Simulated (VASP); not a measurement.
# BeSe in VASP: one cell, several levels of theory, part 2 of 2

VASP 6.6.1, plane waves, PAW. The steps go on from the part before.

## (3) r2SCAN at this geometry

INCAR reads:

```
ENCUT = 520.000000
SIGMA = 0.010000
EDIFF = 1.00e-07
ALGO = Normal
METAGGA = R2SCAN
PREC = Accurate
IBRION = -1
ISIF = 2
ISMEAR = 0
NBANDS = 11
NELM = 120
NSW = 0
LASPH = .TRUE.
LCHARG = .TRUE.
LELF = .TRUE.
LWAVE = .FALSE.
LREAL = .FALSE.
```

KPOINTS reads:

```
KPOINTS created by Atomic Simulation Environment
0
Gamma
8 8 8
0 0 0
```

KPOINTS_OPT reads:

```
special points
6
Reciprocal
0.0000000000 0.0000000000 0.0000000000 1
-0.5000000000 -0.5000000000 0.0000000000 1
-0.3750000000 -0.3750000000 0.2500000000 1
-0.3750000000 0.0000000000 0.3750000000 1
0.0000000000 0.0000000000 0.5000000000 1
-0.5000000000 -0.2500000000 0.2500000000 1
```

POSCAR reads:

```
Be Se
 1.0000000000000000
     0.0000000000000000    2.5810353737346929    2.5810353737346929
     2.5810353737346929    0.0000000000000000    2.5810353737346929
     2.5810353737346929    2.5810353737346929    0.0000000000000000
 Be  Se
   1   1
Cartesian
  0.0000000000000000  0.0000000000000000 -0.0000000000000000
  1.2905176868673465  1.2905176868673465  1.2905176868673465
```

Run with:

```bash
mpirun -np 1 vasp_std
```

Printed to the terminal (iteration lines stand in OSZICAR):

```text
POSCAR found type information on POSCAR BeSe
 POSCAR found :  2 types and       2 ions
 -----------------------------------------------------------------------------
|                                                                             |
|                                                                             |
|     You enforced a specific xc type in the INCAR file but a different       |
|     I HOPE YOU KNOW WHAT YOU ARE DOING!                                     |
|                                                                             |
 -----------------------------------------------------------------------------

 LDA part: xc-table for (None), standard interpolation
 POSCAR, INCAR and KPOINTS ok, starting setup
 FFT: planning ... GRIDC
 FFT: planning ... GRID_SOFT
 FFT: planning ... GRID
 WAVECAR not read
 entering main loop
 Start KPOINTS_OPT (optional k-point list driver)
k-point batch [1-6\6]
```

OSZICAR:

```text
N       E                     dE             d eps       ncg     rms          rms(c)
DAV:   1     0.906292438943E+01    0.90629E+01   -0.36879E+03   638   0.622E+02
DAV:   2    -0.205836007881E+02   -0.29647E+02   -0.28207E+02   862   0.112E+02
DAV:   3    -0.218089271163E+02   -0.12253E+01   -0.12236E+01   818   0.229E+01
DAV:   4    -0.218137174108E+02   -0.47903E-02   -0.47898E-02   780   0.162E+00
DAV:   5    -0.218137312195E+02   -0.13809E-04   -0.13809E-04   792   0.909E-02    0.372E+00
DAV:   6    -0.205223110243E+02    0.12914E+01   -0.26624E-01   682   0.331E+00    0.260E+00
DAV:   7    -0.205265117006E+02   -0.42007E-02   -0.11120E-01   760   0.231E+00    0.317E-01
DAV:   8    -0.205280281759E+02   -0.15165E-02   -0.26216E-03   833   0.359E-01    0.132E-01
DAV:   9    -0.205286076032E+02   -0.57943E-03   -0.71884E-04   744   0.204E-01    0.553E-02
DAV:  10    -0.205286029375E+02    0.46657E-05   -0.37036E-05   799   0.458E-02    0.172E-02
DAV:  11    -0.205286036812E+02   -0.74377E-06   -0.59748E-06   745   0.110E-02    0.577E-03
DAV:  12    -0.205286042832E+02   -0.60196E-06   -0.36171E-07   747   0.444E-03    0.677E-04
DAV:  13    -0.205286042724E+02    0.10757E-07   -0.26879E-08   444   0.105E-03
   1 F= -.20528604E+02 E0= -.20528604E+02  d E =-.533568E-86
       N       E                     dE             ncg
DAV:   1     0.320114183772E+03   -0.17151E+04      132
DAV:   2     0.133442089421E+03   -0.18667E+03      175
DAV:   3     0.125803514359E+03   -0.76386E+01      168
DAV:   4     0.125767649179E+03   -0.35865E-01      169
DAV:   5     0.125767524849E+03   -0.12433E-03      162
DAV:   6     0.125767524131E+03   -0.71791E-06      169
DAV:   7     0.125767524126E+03   -0.47430E-08      162
```

OUTCAR, selected sections:

```text
k-points           NKPTS =     29   k-points in BZ     NKDIM =     29   number of bands    NBANDS=     11

   NELECT =       8.0000    total number of electrons

   dimension x,y,z NGX =    28 NGY =   28 NGZ =   28
   dimension x,y,z NGXF=    56 NGYF=   56 NGZF=   56

  energy-cutoff  :      520.00
  volume of cell :       34.39
      direct lattice vectors                 reciprocal lattice vectors
     0.000000000  2.581035374  2.581035374    -0.193720708  0.193720708  0.193720708
     2.581035374  0.000000000  2.581035374     0.193720708 -0.193720708  0.193720708
     2.581035374  2.581035374  0.000000000     0.193720708  0.193720708 -0.193720708

 k-points in reciprocal lattice and weights: KPOINTS created by Atomic Simulation Env
   0.00000000  0.00000000  0.00000000       0.002
   0.12500000  0.00000000  0.00000000       0.016
   0.25000000  0.00000000  0.00000000       0.016
   0.37500000  0.00000000  0.00000000       0.016
   0.50000000  0.00000000  0.00000000       0.008
   0.12500000  0.12500000  0.00000000       0.012
   0.25000000  0.12500000  0.00000000       0.047
   0.37500000  0.12500000  0.00000000       0.047
[... 21 more k-points ...]

 E-fermi :   3.1517

 k-point     1 :       0.0000    0.0000    0.0000
  band No.  band energies     occupation
      1     -11.2480      2.00000
      2       3.0145      2.00000
      3       3.0145      2.00000
      4       3.0145      2.00000
      5       8.0560      0.00000
      6       8.6074      0.00000
      7       8.6074      0.00000
      8       8.6074      0.00000
      9      15.9384      0.00000
     10      16.1306      0.00000
     11      16.1306      0.00000

 k-point     2 :       0.1250    0.0000    0.0000
  band No.  band energies     occupation
      1     -11.0889      2.00000
      2       1.7191      2.00000
      3       2.8069      2.00000
      4       2.8069      2.00000
      5       8.2216      0.00000
      6       8.9638      0.00000
      7       8.9638      0.00000
      8       9.7635      0.00000
      9      15.2366      0.00000
     10      15.2366      0.00000
     11      16.1494      0.00000

 k-point     3 :       0.2500    0.0000    0.0000
  band No.  band energies     occupation
      1     -10.6567      2.00000
      2      -0.4101      2.00000
      3       2.3924      2.00000
      4       2.3924      2.00000
      5       8.1004      0.00000
      6       9.5207      0.00000
      7       9.5207      0.00000
      8      12.0375      0.00000
      9      14.9343      0.00000
     10      14.9343      0.00000
     11      15.9713      0.00000

 k-point     4 :       0.3750    0.0000    0.0000
  band No.  band energies     occupation
      1     -10.1249      2.00000
      2      -2.1104      2.00000
      3       2.0572      2.00000
      4       2.0572      2.00000
      5       7.9729      0.00000
      6       9.6211      0.00000
      7       9.6211      0.00000
      8      13.5413      0.00000
      9      16.2788      0.00000
     10      16.2788      0.00000
     11      16.2905      0.00000

 k-point     5 :       0.5000    0.0000    0.0000
  band No.  band energies     occupation
      1      -9.8586      2.00000
      2      -2.7820      2.00000
      3       1.9344      2.00000
      4       1.9344      2.00000
      5       7.9231      0.00000
      6       9.5624      0.00000
      7       9.5624      0.00000
      8      13.7868      0.00000
      9      17.4630      0.00000
     10      18.1356      0.00000
     11      18.1356      0.00000

 k-point     6 :       0.1250    0.1250    0.0000
  band No.  band energies     occupation
      1     -11.0358      2.00000
      2       1.9159      2.00000
      3       2.4110      2.00000
      4       2.4110      2.00000
      5       8.0940      0.00000
      6       9.3459      0.00000
      7       9.5857      0.00000
      8       9.5857      0.00000
      9      13.8174      0.00000
     10      16.4706      0.00000
     11      16.7024      0.00000

 k-point     7 :       0.2500    0.1250    0.0000
  band No.  band energies     occupation
      1     -10.6931      2.00000
      2       0.2236      2.00000
      3       1.9281      2.00000
      4       2.1062      2.00000
      5       8.1647      0.00000
      6       9.5012      0.00000
      7      10.4025      0.00000
      8      10.8600      0.00000
      9      13.8048      0.00000
     10      16.3577      0.00000
     11      17.1601      0.00000

 k-point     8 :       0.3750    0.1250    0.0000
  band No.  band energies     occupation
      1     -10.1830      2.00000
      2      -1.5379      2.00000
      3       1.6211      2.00000
      4       1.6326      2.00000
      5       8.3124      0.00000
      6       9.6845      0.00000
      7      10.5959      0.00000
      8      11.7526      0.00000
      9      15.6929      0.00000
     10      16.9330      0.00000
     11      17.2711      0.00000

 k-point     9 :       0.5000    0.1250    0.0000
  band No.  band energies     occupation
      1      -9.8004      2.00000
      2      -2.5382      2.00000
      3       1.1978      2.00000
      4       1.6244      2.00000
      5       8.3792      0.00000
      6       9.6168      0.00000
      7      10.3187      0.00000
      8      13.4800      0.00000
      9      15.9659      0.00000
     10      18.1418      0.00000
     11      18.2945      0.00000

 k-point    10 :      -0.3750    0.1250    0.0000
  band No.  band energies     occupation
      1      -9.8909      2.00000
      2      -2.3180      2.00000
      3       1.0241      2.00000
      4       1.8968      2.00000
      5       8.5607      0.00000
      6       9.7087      0.00000
      7      10.0503      0.00000
      8      13.6418      0.00000
      9      15.6885      0.00000
     10      16.1811      0.00000
     11      18.4979      0.00000

 k-point    11 :      -0.2500    0.1250    0.0000
  band No.  band energies     occupation
      1     -10.3615      2.00000
      2      -1.0104      2.00000
      3       1.1920      2.00000
      4       2.3540      2.00000
      5       8.7531      0.00000
      6       9.7195      0.00000
      7       9.9207      0.00000
      8      12.0184      0.00000
      9      14.0318      0.00000
     10      16.3629      0.00000
     11      17.5917      0.00000

 k-point    12 :      -0.1250    0.1250    0.0000
  band No.  band energies     occupation
      1     -10.8375      2.00000
      2       0.6760      2.00000
      3       1.8292      2.00000
      4       2.7701      2.00000
      5       8.6867      0.00000
      6       9.1327      0.00000
      7       9.4531      0.00000
      8      10.8832      0.00000
      9      14.0184      0.00000
     10      15.2909      0.00000
     11      17.1182      0.00000

 k-point    13 :       0.2500    0.2500    0.0000
  band No.  band energies     occupation
      1     -10.4581      2.00000
      2       0.0553      2.00000
      3       1.3708      2.00000
      4       1.3708      2.00000
      5       7.3313      0.00000
      6       9.3457      0.00000
      7      11.7087      0.00000
      8      11.7087      0.00000
      9      13.8786      0.00000
     10      17.4776      0.00000
     11      18.3016      0.00000

 k-point    14 :       0.3750    0.2500    0.0000
  band No.  band energies     occupation
      1     -10.0355      2.00000
      2      -1.0868      2.00000
      3       0.7848      2.00000
      4       1.0268      2.00000
      5       7.3722      0.00000
      6       9.2283      0.00000
      7      12.0120      0.00000
      8      12.4220      0.00000
      9      16.0231      0.00000
     10      18.3038      0.00000
     11      18.4358      0.00000

 k-point    15 :       0.5000    0.2500    0.0000
  band No.  band energies     occupation
      1      -9.6446      2.00000
      2      -1.9710      2.00000
      3       0.0256      2.00000
      4       1.0105      2.00000
      5       7.6228      0.00000
      6      10.7083      0.00000
      7      11.8185      0.00000
      8      12.2097      0.00000
      9      16.5637      0.00000
     10      18.3233      0.00000
     11      18.8761      0.00000

 k-point    16 :      -0.3750    0.2500    0.0000
  band No.  band energies     occupation
      1      -9.5904      2.00000
      2      -2.0472      2.00000
      3      -0.4450      2.00000
      4       1.3226      2.00000
      5       8.0314      0.00000
      6      11.5325      0.00000
      7      11.6512      0.00000
      8      13.2227      0.00000
      9      14.2729      0.00000
     10      15.6814      0.00000
     11      19.8984      0.00000

[... the tables of k-points 17 to 29 left out ...]

  Total        0.0562732      0.0562732      0.0562732      0.0000000      0.0000000     -0.0000000
  in kB        2.6218068      2.6218068      2.6218068      0.0000000      0.0000000     -0.0000000
  external PRESSURE =       2.6218068 kB  Pullay stress =       0.0000000 kB

 POSITION                                       TOTAL-FORCE (eV/Angst)
 -----------------------------------------------------------------------------------
      0.00000      0.00000      0.00000         0.000000     -0.000000      0.000000
      1.29052      1.29052      1.29052        -0.000000      0.000000     -0.000000
 -----------------------------------------------------------------------------------
    total drift:                                0.000000      0.000000      0.000000

  FREE ENERGIE OF THE ION-ELECTRON SYSTEM (eV)
  ---------------------------------------------------
  free  energy   TOTEN  =       -20.5286042724 eV

  energy  without entropy=      -20.5286042724  energy(sigma->0) =      -20.52860427
```

Hardware: 1 MPI rank of Intel Xeon 6975P-C, shared host.

The levels at the points of KPOINTS_OPT are read from vasprun.xml.

Band energies at the special points (eV, zero at the top of v, the last band that the electrons fill by count):

```
point    v−1      v     c   c+1
    Γ   0.00   0.00  5.04  5.59
    X  -2.68  -2.68  3.12  4.68
    U  -4.05  -2.23  4.26  7.39
    K  -4.05  -2.23  4.26  7.39
    L  -1.08  -1.08  4.91  6.55
    W  -3.84  -3.29  6.62  7.91
```

The r2SCAN gap is 3.12 eV and indirect (Γ to X), with 5.04 eV as the least direct one. The pressure is 0.26 GPa; the forces vanish within 0.01 eV/Å.

The maps below are laid out on this run's own conventional cell (a, b, c = 5.162, 5.162, 5.162 Å).

Density in a lattice plane of the grid's cell (edges 5.16 and 5.16 Å, at 0.000 of the third edge), which holds Be.

Ten even steps from '0' (0.03 e/Å³) to '9' (0.24 e/Å³):
```
347876532100000123567874
678987643210001234678987
788999865321112356899988
667899986543234568999876
445789998754445789998754
234568999876667899986543
112356899988788999865321
001234678987678987643210
000123567874347876532100
000113467752025776431100
000123567874347876532100
001234678987678987643210
112356899988788999865321
234568999876667899986543
445789998754445789998754
667899986543234568999876
788999865321112356899988
678987643210001234678987
347876532100000123567874
025776431100000113467752
```
Columns run along the first of these edges and rows up along the second, over one cell in 24 and 20 even steps from the bottom left corner. Atoms in the plane (fractional): Be at (0.00, 0.00), Be at (0.50, 0.50).

ELF in the same plane.

Values, 12 rows by 12 columns:
```
0.07 0.29 0.51 0.39 0.20 0.06 0.02 0.06 0.20 0.39 0.51 0.29
0.27 0.51 0.70 0.64 0.47 0.20 0.07 0.20 0.47 0.64 0.70 0.51
0.18 0.39 0.64 0.69 0.64 0.39 0.18 0.39 0.64 0.69 0.64 0.39
0.07 0.20 0.47 0.64 0.70 0.51 0.26 0.51 0.70 0.64 0.47 0.20
0.02 0.06 0.20 0.39 0.51 0.29 0.07 0.29 0.51 0.39 0.20 0.06
0.01 0.02 0.07 0.18 0.27 0.07 0.00 0.07 0.26 0.18 0.07 0.02
0.02 0.06 0.20 0.39 0.51 0.29 0.07 0.29 0.51 0.39 0.20 0.06
0.07 0.20 0.47 0.64 0.70 0.51 0.27 0.51 0.70 0.64 0.47 0.20
0.18 0.39 0.64 0.69 0.64 0.39 0.18 0.39 0.64 0.69 0.64 0.39
0.26 0.51 0.70 0.64 0.47 0.20 0.07 0.20 0.47 0.64 0.70 0.51
0.07 0.29 0.51 0.39 0.20 0.06 0.02 0.06 0.20 0.39 0.51 0.29
0.00 0.07 0.26 0.18 0.07 0.02 0.01 0.02 0.07 0.18 0.27 0.07
```
Columns run along the first of these edges and rows up along the second, over one cell in 12 and 12 even steps from the bottom left corner. Atoms in the plane (fractional): Be at (0.00, 0.00), Be at (0.50, 0.50).

Both are smooth fields of the valence electrons: close to the nuclei they are not physical.

Maxima of ELF outside the ion cores: 0.93 on the Se–Be line, 1.1 Å from Se.

## (4) Summary

This closing draws on all 2 parts.

| level | gap (eV) | pressure (GPa) | unnamed code: gap (eV) | unnamed code: pressure (GPa) |
| --- | --- | --- | --- | --- |
| PBE | 2.64 | 0.89 | 2.66 | 0.70 |
| r2SCAN | 3.12 | 0.26 | 3.12 | 0.00 |

In words: The gap runs from 2.64 eV (PBE) to 3.12 eV (r2SCAN). The pressure is highest with PBE (0.9 GPa) and lowest with r2SCAN (0.3 GPa), which orders the cells that they would relax to. The two programs agree on the gap within 0.02 eV, far less than the spread between functionals. The two codes have different PAW datasets and cutoffs. VASP's cell holds 8 valence electrons and the unnamed code's 18.

Wall time of the runs with 2 atoms in the input: PBE single point, 5.5 s; r2SCAN single point, 22 s. They ran on one MPI rank of Intel Xeon 6975P-C. The times give a sense of scale, and aren't a controlled comparison. The machines were shared, so the times are rough.
